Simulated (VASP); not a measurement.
Here is a VASP 6.6.1 calculation.

The input INCAR:

```
ALGO = Fast ; DIPOL = 0.5 0.5 0.257
EDIFF = 1E-6 ; ENCUT = 520
GGA = PE ; IDIPOL = 3
ISIF = 2 ; ISMEAR = 0
IVDW = 12 ; LASPH = T
LCHARG = F ; LDIPOL = T
LREAL = F ; LWAVE = F
NBANDS = 11 ; NELM = 80
PREC = Accurate ; SIGMA = 0.05
```

The input KPOINTS:

```
k-points
0
Gamma
  9 9 1
```

The input POSCAR:

```
SiC
1.0
    3.0912139046      0.0000000000      0.0000000000
   -1.5456069523      2.6770697699      0.0000000000
    0.0000000000      0.0000000000     17.5000000000
C Si
1 1
Direct
    0.3333333333      0.6666666667      0.2571428571
    0.6666666667      0.3333333333      0.2571428571
```

Potentials or basis: VASP PAW PBE potentials, release 64 (C, Si).

The run is started by

```sh
$ cat potpaw_PBE.64/C/POTCAR potpaw_PBE.64/Si/POTCAR > POTCAR
$ mpirun -np 1 vasp_std > vasp.out
```

Task: Estimate the dispersion energy per atom.

Result: -0.122 eV.

Task: Predict the band gap on the k mesh.

Result: 2.57 eV, direct.

Cost: the PBE+D3(BJ) single point behind this (2 atoms in its input) needed 20 s on one MPI rank of Intel Xeon Platinum 8559C (Emerald Rapids). The host was shared with other jobs.
